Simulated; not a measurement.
Unnamed-code input

```yaml
crystal:
  lattice:
    - [-1.8962639318, 1.8962639318, 1.8962639318]
    - [1.8962639318, -1.8962639318, 1.8962639318]
    - [1.8962639318, 1.8962639318, -1.8962639318]
  atoms:
    - { symbol: Sb, position: [0.0, 0.0, 0.0] }
hamiltonian:
  xc: hse06
  pseudopotentials:
    kind: paw
    paw:
      Sb: "pseudopotentials/Sb.paw"
basis:
  ecutwfc: 420
  fft_grid_basis: typed
kpoints:
  mp_grid: { grid: [6, 6, 6], shift: [0, 0, 0] }
magnetization:
  spin_polarized: false
scf:
  occupations: { method: fermi_dirac, width: 0.1 }
```

Output

```
Engine: dft, aarch64-unknown-linux-gnu
Pseudopotentials: kind: paw
Pseudopotential: Sb, paw, valence charge 15, recommended cutoff 420 eV (normal) 
Functional definition: HSE06
  parameter a = 0.25
  parameter omega = 0.11/bohr
  exchange = pbe_x - a*pbe_x_sr(omega) + a*exact_x_sr(omega)
  correlation = pbe_c
Crystal: 1 atoms, lattice volume = 27.274 Å³
Basis set: ecut = 420 eV, 555 PW (Γ)
Bands: 12, of which v1, the nominal top of the filled ones, is band 8 counted from 1 (7 counted from 0)
Symmetry: 48 space group operations
Space group: Im-3m (ITA 229), of the structure as read, at distance tolerance 3.0e-5 Å
k-points: 16 of 216
Non-local potential: Sb, projectors of the file, l = 0: 2, l = 1: 2, l = 2: 2, l = 3: 2
PAW form: soft (Blöchl's): semilocal exchange-correlation on the pseudo side does not see the compensation charge
PAW frozen core: Sb, regenerated for the run's functional, and the local potential with it (the file was generated under x = pbe(κ = 0.804, μ = 0.2195149727645171), c = pbe(β = 0.06672455060314922))
PAW one-centre angular grid: Sb, 590 points (default); XC on 64 Gauss nodes
Initial density: superposition of atomic densities (neutral atoms: chi_scale 0, normalization atom), corrected by the library's trained network
Initial wavefunctions: pseudopotential atomic-orbital guess
Functional: x = pbe(κ = 0.804, μ = 0.2195149727645171), c = pbe(β = 0.06672455060314922), warm-up for x = pbe(κ = 0.804, μ = 0.2195149727645171) + 0.25 (exact − pbe) at short range (hse, ω = 0.20786987370883472 Å⁻¹), c = pbe(β = 0.06672455060314922); HSE06 as pw.x's `hse` composes it (authors' and Libxc's form: `xc: wpbeh`)
SCF iter   1: F=—  HF=-6484.223584 eV  |F-HF|=—  |Δ(HF+E_count)|=         —  Δρ=1.01e-3  dr2=1.82e-4  ethr=1.77e-3  ⟨swp⟩=9.9  Hψ=928  notcnv=0
SCF iter   2: F=—  HF=-6484.223766 eV  |F-HF|=—  |Δ(HF+E_count)|=   1.82e-4  Δρ=5.58e-4  dr2=3.40e-5  ethr=1.21e-6  ⟨swp⟩=4.2  Hψ=546  notcnv=0  defer=1
iter 3 solved again at ethr=1.35e-8 eV; its pass at ethr=2.27e-7 eV (dr2=2.02e-6 eV) is discarded
SCF iter   3: F=—  HF=-6484.223811 eV  |F-HF|=—  |Δ(HF+E_count)|=   4.51e-5  Δρ=1.29e-4  dr2=1.94e-6  ethr=1.35e-8  ⟨swp⟩=2.5  Hψ=678  notcnv=0  defer=1
SCF iter   4: F=—  HF=-6484.223814 eV  |F-HF|=—  |Δ(HF+E_count)|=   3.14e-6  Δρ=6.87e-6  dr2=7.59e-9  ethr=1.29e-8  ⟨swp⟩=3.1  Hψ=361  notcnv=0  defer=1
SCF iter   5: F=—  HF=-6484.223815 eV  |F-HF|=—  |Δ(HF+E_count)|=   2.26e-8  Δρ=3.01e-6  dr2=8.23e-10  ethr=5.06e-11  ⟨swp⟩=4.1  Hψ=524  notcnv=0  defer=1
SCF iter   6: F=-6484.223815 eV  HF=-6484.223815 eV  |F-HF|=1.15e-10  |Δ(HF+E_count)|=  3.80e-10  Δρ=1.18e-6  dr2=1.20e-10  ethr=5.49e-12  ⟨swp⟩=3.0  Hψ=347  notcnv=0  defer=1
SCF 1 converged in 6 iterations: F = -6484.223815 eV  dr2 = 1.20e-10
Initial density: handed on by an earlier stage of this run
Initial wavefunctions: those handed on with the density
Functional: x = pbe(κ = 0.804, μ = 0.2195149727645171) + 0.25 (exact − pbe) at short range (hse, ω = 0.20786987370883472 Å⁻¹), c = pbe(β = 0.06672455060314922); HSE06 as pw.x's `hse` composes it (authors' and Libxc's form: `xc: wpbeh`)
Exchange kernel: α = 0.2500, screened, ω = 0.2079 Å⁻¹, Wigner–Seitz truncation, v(0) = 1044.3302 eV·Å³, q-mesh 6×6×6, nearest image of the exchange supercell L = 19.71 Å, pair-density grid 15×15×15, without the augmentation charges, whose exchange is taken in its separable form by FFT convolution over the k-point mesh (sized by the pseudopotential files, 18×18×18 at the most), smooth part of the exact exchange by density-matrix convolution
Frozen-core exchange: fock
iter 1 solved again at ethr=1.64e-5 eV; its pass at ethr=1.00e-1 eV (dr2=2.45e-3 eV) is discarded
SCF iter   1: F=—  HF=-6488.376025 eV  |F-HF|=—  |Δ(HF+E_count)|=         —  Δρ=4.48e-3  dr2=2.80e-3  ethr=1.64e-5  ⟨swp⟩=4.4  Hψ=1099  notcnv=0
SCF iter   2: F=—  HF=-6488.375292 eV  |F-HF|=—  |Δ(HF+E_count)|=   7.33e-4  Δρ=1.87e-3  dr2=7.36e-4  ethr=1.64e-5  ⟨swp⟩=2.0  Hψ=315  notcnv=0
SCF iter   3: F=—  HF=-6488.375148 eV  |F-HF|=—  |Δ(HF+E_count)|=   1.44e-4  Δρ=1.07e-4  dr2=1.42e-4  ethr=3.21e-6  ⟨swp⟩=2.2  Hψ=319  notcnv=0
SCF iter   4: F=—  HF=-6488.376684 eV  |F-HF|=—  |Δ(HF+E_count)|=   1.54e-3  Δρ=5.01e-4  dr2=3.72e-5  ethr=1.46e-8  ⟨swp⟩=5.0  Hψ=703  notcnv=0
SCF iter   5: F=—  HF=-6488.376673 eV  |F-HF|=—  |Δ(HF+E_count)|=   1.08e-5  Δρ=1.52e-5  dr2=2.13e-6  ethr=1.46e-8  ⟨swp⟩=3.0  Hψ=439  notcnv=0
SCF iter   6: F=-6488.376692 eV  HF=-6488.376692 eV  |F-HF|=2.05e-7  |Δ(HF+E_count)|=   1.91e-5  Δρ=5.50e-5  dr2=5.61e-7  ethr=1.37e-10  ⟨swp⟩=5.1  Hψ=763  notcnv=0
SCF 2 stopped early in 6 iterations: F = -6488.376692 eV  dr2 = 5.61e-7
hybrid outer 1: dexx = +1.511e-3 eV, tail = 2.81e-5 eV
Exchange kernel: α = 0.2500, screened, ω = 0.2079 Å⁻¹, Wigner–Seitz truncation, v(0) = 1044.3302 eV·Å³, q-mesh 6×6×6, nearest image of the exchange supercell L = 19.71 Å, pair-density grid 15×15×15, without the augmentation charges, whose exchange is taken in its separable form by FFT convolution over the k-point mesh (sized by the pseudopotential files, 18×18×18 at the most), smooth part of the exact exchange by density-matrix convolution
Frozen-core exchange: fock
SCF iter   1: F=—  HF=-6488.376544 eV  |F-HF|=—  |Δ(HF+E_count)|=         —  Δρ=2.36e-5  dr2=1.26e-7  ethr=9.36e-7  ⟨swp⟩=2.7  Hψ=397  notcnv=0
SCF iter   2: F=-6488.376544 eV  HF=-6488.376544 eV  |F-HF|=2.40e-9  |Δ(HF+E_count)|=   3.10e-7  Δρ=1.36e-5  dr2=5.15e-8  ethr=6.54e-10  ⟨swp⟩=4.0  Hψ=547  notcnv=0
SCF 3 converged in 2 iterations: F = -6488.376544 eV  dr2 = 5.15e-8
hybrid outer 2: dexx = +1.903e-7 eV, tail = 1.10e-7 eV, Δε = 3.81e-3 eV (about 4.82e-4 eV left of the loop's levels)
hybrid SCF converged: 2 outer / 8 inner (+6 warm-up), last move |dexx| = 1.90e-7 eV, tail = 1.10e-7 eV
Stability not checked: this state was not tested for a lower state beside it, because the functional holds exact exchange (a hybrid, or Hartree-Fock), whose exchange loop this test does not read (fock_operator; see scf.lower_state_search)
Free energy (F): -6488.376544 eV
Frozen-core exchange: fock
Harris-Foulkes:  -6488.376544 eV  (|F-HF|=2.40e-9)
Internal energy: -6488.338155 eV  (E = F + TS)
E sigma→0 (E₀):  -6488.357350 eV
Entropy (-TS):   -0.038389 eV (-38.389 meV/atom)
Fermi energy:    10.902218 eV
--- Per-component energies (eV) ---
  E_band       = -177.112243
  E_kinetic    = 205.854828
  E_local      = -1442.073916  (includes V_loc(G=0)·N_el)
  E_nonlocal   = 360.888974
  E_hartree    = 659.055442
  E_xc         = -111.219059
  E_vxc        = -77.639335  (∫ρ·V_xc dr)
  E_exx        = -40.322657  (= α·E_x^exact, valence–valence)
  E_paw        = -4566.065935  (= ΣΔE_a)
  E_vpaw       = -461.610896  (= ΣTr[D̂ρ^β])
  E_aug_tail   = -0.000001  (compensation charges beyond the density's cutoff)
  E_ewald      = -1554.481141
  E_core_change = 0.025310  (= ΣΔE_core)
  E_smearing   = -0.038389  (= −TS)
  E_closure    = -0.000000  (closes the sum)
  Σ components = -6488.376544   (vs F -6488.376544, Δ=0.00e0)
--- Band table (eV; the first three rows and the last of 16) ---
  k-point 0: bands = ["-20.5018", "-20.5018", "-20.5018", "-20.4267", "-20.4267", "-2.9512", "17.4096", "17.4096", "17.4096", "23.2610"]
  k-point 1: bands = ["-20.5071", "-20.4923", "-20.4725", "-20.4327", "-20.4284", "-2.3122", "13.6812", "15.8439", "16.9136", "20.5816"]
  k-point 2: bands = ["-20.5179", "-20.4822", "-20.4365", "-20.4317", "-20.4132", "-0.4476", "8.3358", "13.9464", "15.9623", "18.8655"]
  k-point 15: bands = ["-20.5025", "-20.5025", "-20.3943", "-20.3943", "-20.3943", "5.1982", "9.0266", "9.0266", "9.0266", "14.6018"]
  guard bands above this table: 2 of the run's 12 bands. The solve was not asked for them (output.publish_guard_bands: true or output.eigenvalues: true publishes all)
```

Command:

```sh
dft run input.yaml --threads 4 --pin off --max-ram 8192MiB --backend cpu --events-out ev --progress --plain --runs-dir out
```

On 4 threads of Arm Neoverse V2 (shared host) this took about 2.5 s of wall time and 7.2 s of CPU time, with 0.71 GiB at the peak.
